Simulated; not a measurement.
## What a trial cell of BeCd₃S₄ relaxes into

Method: DFT PBE, scalar-relativistic, plane waves, PAW. Cutoff 420 eV, Gaussian smearing, Γ-centred meshes. Cell and atoms relax first on a coarse mesh, the cell is then made exact in the group found at 0.06 to 0.08 Å, and last on a converged mesh; the steps can't lower the symmetry of their start. No spin polarisation.

The guess for BeCd₃S₄ was proposed by analogy with related compounds (Pmn2_1, No. 31). Its size is a guess.

```cif
data_structure
_symmetry_space_group_name_H-M 'Pmn2_1'
_symmetry_Int_Tables_number 31
_cell_length_a 7.7500
_cell_length_b 6.7100
_cell_length_c 6.3800
_cell_angle_alpha 90.000
_cell_angle_beta 90.000
_cell_angle_gamma 90.000
_cell_volume 331.78
loop_
_atom_site_label
_atom_site_type_symbol
_atom_site_symmetry_multiplicity
_atom_site_Wyckoff_symbol
_atom_site_fract_x
_atom_site_fract_y
_atom_site_fract_z
_atom_site_occupancy
Be1 Be 2 a 0.00000 0.83330 0.00000 1
Cd1 Cd 4 b 0.75000 0.66670 0.50000 1
Cd2 Cd 2 a 0.00000 0.16670 0.50000 1
S1 S 2 a 0.00000 0.82500 0.34500 1
S2 S 2 a 0.00000 0.14500 0.87000 1
S3 S 4 b 0.24000 0.68000 0.87000 1
```

Energies over the elements count from the elements' standard structures at the same level, with no fitted energy shifts.

Problem. Describe the relaxed structure.

Solution. The symmetry stays Pmn2_1 (No. 31). The volume per atom grows by 8.5 %, from 20.7 to 22.5 Å³. The shortest distance goes from 2.20 Å (Be–S) to 2.13 Å (Be–S). Conventional cell: a = 7.965 Å, b = 6.909 Å, c = 6.543 Å. Be is surrounded by 4 S at 2.13–2.14 Å; Cd on a site of symmetry 1 has 4 S at 2.54–2.56 Å; Cd on a site of symmetry m is surrounded by 4 S at 2.55–2.59 Å; S on a site of symmetry m is surrounded by 1 Be at 2.13 Å and 3 Cd at 2.54–2.55 Å; S on a second site of symmetry m has 1 Be at 2.13 Å and 3 Cd at 2.56–2.57 Å; 1 more site not described.

```
Be Cd S
1.0
     7.96454    0.00000    0.00000
     0.00000    6.90916    0.00000
     0.00000    0.00000    6.54326
Be Cd S
2 6 8
Direct
  0.00000 0.82700 0.99300
  0.50000 0.17300 0.49300
  0.74732 0.67217 0.49669
  0.25268 0.67217 0.49669
  0.00000 0.15095 0.49304
  0.24732 0.32783 0.99669
  0.75268 0.32783 0.99669
  0.50000 0.84905 0.99304
  0.00000 0.82102 0.31841
  0.00000 0.11771 0.88407
  0.22153 0.68264 0.88655
  0.77847 0.68264 0.88655
  0.50000 0.17898 0.81841
  0.50000 0.88229 0.38407
  0.27847 0.31736 0.38655
  0.72153 0.31736 0.38655
```

Problem. Give its energy and gap.

Solution. The energy over the elements is −0.736 eV/atom and the gap on the 4×4×4 mesh of the 16-atom cell is 1.66 eV.

It lies below the elements, which doesn't yet make it stable against other compounds or structures.

The last run used Gaussian smearing of 0.02 eV. Kohn–Sham gaps at this level usually fall short of measured ones. The reference form of S is held partly by dispersion forces, which this level lacks. A later test with randomly moved atoms came back to the same energy, though modes that don't fit the test's cell weren't probed.

Run times: of two of the runs behind this (PBE cell relaxation; inputs of 16 atoms), the shorter needed 87 s of wall time and the longer 5.2 min, on one thread of Intel Xeon Platinum 8259CL (Skylake/Cascade Lake). Launch command: `dft run input.yaml --threads 1 --pin off --max-ram 2560MiB --backend cpu --events-out ev --progress --plain --runs-dir out`. The hosts were shared with other jobs. The program was a development build.
